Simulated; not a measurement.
This run works on a proposed trial structure, not on a known crystal.

Input and command of a plane-wave DFT calculation:

```yaml
crystal:
  lattice:
    - [0.0, 4.2741537327, 4.2741537327]
    - [4.2741537327, 0.0, 4.2741537327]
    - [4.2741537327, 4.2741537327, 0.0]
  atoms:
    - { symbol: Ti, position: [0.881244942, 0.881244942, 0.881244942] }
    - { symbol: Ti, position: [0.881244942, 0.3562651741, 0.881244942] }
    - { symbol: Ti, position: [0.881244942, 0.881244942, 0.3562651741] }
    - { symbol: Ti, position: [0.368755058, 0.368755058, 0.8937348259] }
    - { symbol: Ti, position: [0.368755058, 0.8937348259, 0.368755058] }
    - { symbol: Ti, position: [0.3562651741, 0.881244942, 0.881244942] }
    - { symbol: Ti, position: [0.368755058, 0.368755058, 0.368755058] }
    - { symbol: Ti, position: [0.8937348259, 0.368755058, 0.368755058] }
    - { symbol: C, position: [0.125, 0.625, 0.125] }
    - { symbol: C, position: [0.125, 0.125, 0.625] }
    - { symbol: C, position: [0.625, 0.125, 0.125] }
    - { symbol: C, position: [0.125, 0.125, 0.125] }
basis:
  ecutwfc: 420
kpoints:
  mp_grid: { grid: [6, 6, 6] }
hamiltonian:
  xc: pbe
scf:
  occupations: { method: gaussian, width: 0.1 }
output:
  forces: true
  stress: true
  eigenvalues: true
relax:
  adjacent_minimum: "off"
  f_tol: 0.01
  max_steps: 30
```

```bash
dft run input.yaml --threads 1 --pin off --max-ram 2560MiB --backend cpu --events-out ev --progress --plain --runs-dir out
```

Processor: AMD EPYC (Zen 3), 1 thread, on a host shared with other jobs.

Estimate time, memory and problem size.

About 87 s, peak memory 0.53 GiB. It solves 68 bands at 16 k points (after reduction by symmetry) with about 3119 plane waves, in 24 SCF iterations over 4 ionic steps.
